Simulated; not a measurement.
Theory: DFT PBE, scalar-relativistic, plane waves, PAW. All cells share a 420 eV cutoff and Γ-centred k meshes spaced about 0.3 Å⁻¹ or finer (0.25 for metals, 2π included). No spin polarisation in the final relaxations.

These are static total energies at zero pressure. All come from trial cells, and lower structures may exist.

Question: Which of these relaxed structures of W2Se is the lowest in energy?
A.

Space group Immm (No. 71). a = 3.007 Å, b = 4.545 Å, c = 7.263 Å, α = 90.00°, β = 90.00°, γ = 90.00°
```json
{"atom": "W", "site": "4i", "symmetry": "mm2", "x": "0.5000", "y": "0.5000", "z": "0.3147"}
{"atom": "Se", "site": "2d", "symmetry": "mmm", "x": "0.0000", "y": "0.5000", "z": "0.0000"}
```

B.

Space group R-3m:H (No. 166). a = 3.180 Å, b = 3.180 Å, c = 17.722 Å, α = 90.00°, β = 90.00°, γ = 120.00°
| atom | site | symmetry | x | y | z |
| --- | --- | --- | --- | --- | --- |
| W | 6c | 3m | 0.0000 | 0.0000 | 0.7814 |
| Se | 3a | -3m | 0.0000 | 0.0000 | 0.0000 |

C.

Space group P6_3mc (No. 186). a = 3.181 Å, b = 3.181 Å, c = 12.662 Å, α = 90.00°, β = 90.00°, γ = 120.00°
```csv
atom,site,symmetry,x,y,z
W,2a,3m.,0.0000,0.0000,0.5864
W,2b,3m.,0.3333,0.6667,0.7298
Se,2a,3m.,0.0000,0.0000,0.3776
```

Answer: C. It has space group P6_3mc (No. 186); the next, B, with the anti-cadmium chloride type, space group R-3m (No. 166), lies 23 meV/atom higher. Counting Se atoms around W (those within 1.25 times the shortest such distance or 1.15 times the sum of covalent radii; a slash parts the counts of unlike sites), the lowest has W 1/3 and the next has W 3. Even the lowest lies +0.38 eV/atom against the elements.

Spin–orbit coupling, which can matter for W, is left out. With atoms moved at random, P6_3mc came back. Without a clear test, and held by symmetry: R-3m and Immm. Some types were kept out of the candidates beforehand, so the set may lack a known form.

Run times: 6 of the runs behind this (PBE cell relaxation; inputs of 3 to 6 atoms) took 46 s to 3.2 min of wall time each (median 2.4 min), on one thread of Intel Xeon at 2.7 GHz. Launch command: `dft run input.yaml --threads 1 --pin off --max-ram 2560MiB --backend cpu --events-out ev --progress --plain --runs-dir out`. The hosts were shared with other jobs. The program was a development build.
